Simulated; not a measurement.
**Stability checks on a candidate for BiF3**

It was reached by relaxing an invented guess, and it needn't be the stable form of this composition.

Computed with DFT PBE, scalar-relativistic, plane waves, PAW. Plane waves to 420 eV, a 6×6×6 mesh through Γ for the 4-atom cell and 0.02 eV Gaussian smearing; no spin polarisation.

```cif
data_structure
_symmetry_space_group_name_H-M 'P6/mmm'
_symmetry_Int_Tables_number 191
_cell_length_a 4.2430
_cell_length_b 4.2430
_cell_length_c 4.5627
_cell_angle_alpha 90.000
_cell_angle_beta 90.000
_cell_angle_gamma 120.000
_cell_volume 71.14
loop_
_atom_site_label
_atom_site_type_symbol
_atom_site_symmetry_multiplicity
_atom_site_Wyckoff_symbol
_atom_site_fract_x
_atom_site_fract_y
_atom_site_fract_z
_atom_site_occupancy
Bi1 Bi 1 b 0.00000 0.00000 0.50000 1
F1 F 2 d 0.33333 0.66667 0.50000 1
F2 F 1 a 0.00000 0.00000 0.00000 1
```

Formation energies are uncorrected and refer to the elements' standard structures at the same level (F₂ as a molecule).

**Question.** These tests were run: energy against the elements; phonons on a 2×2×2 q mesh. What do they show?

**Answer.**

| test | result |
| --- | --- |
| energy against the elements | −2.377 eV/atom |
| phonons on a 2×2×2 q mesh | imaginary modes down to 103i cm⁻¹ |

It fails one test: phonons on a 2×2×2 q mesh. So it isn't even a local minimum.

Spin–orbit coupling, which can matter for Bi, is left out. The run for the phonons used a 6×6×6 k mesh.

Wall-clock times, where recorded: PBE single point (4 atoms), 1.7 s; PBE cell relaxation (2 runs, 4 atoms), 7.8 to 21 s each; PBE phonon run, 6.1 min. They ran on one thread of Arm Neoverse V1. Launch command: `dft run input.yaml --threads 1 --pin off --max-ram 2048MiB --backend cpu --events-out ev --progress --plain --runs-dir out`. The times give a sense of scale, and aren't a controlled comparison. The hosts were shared, and the program was a development build.
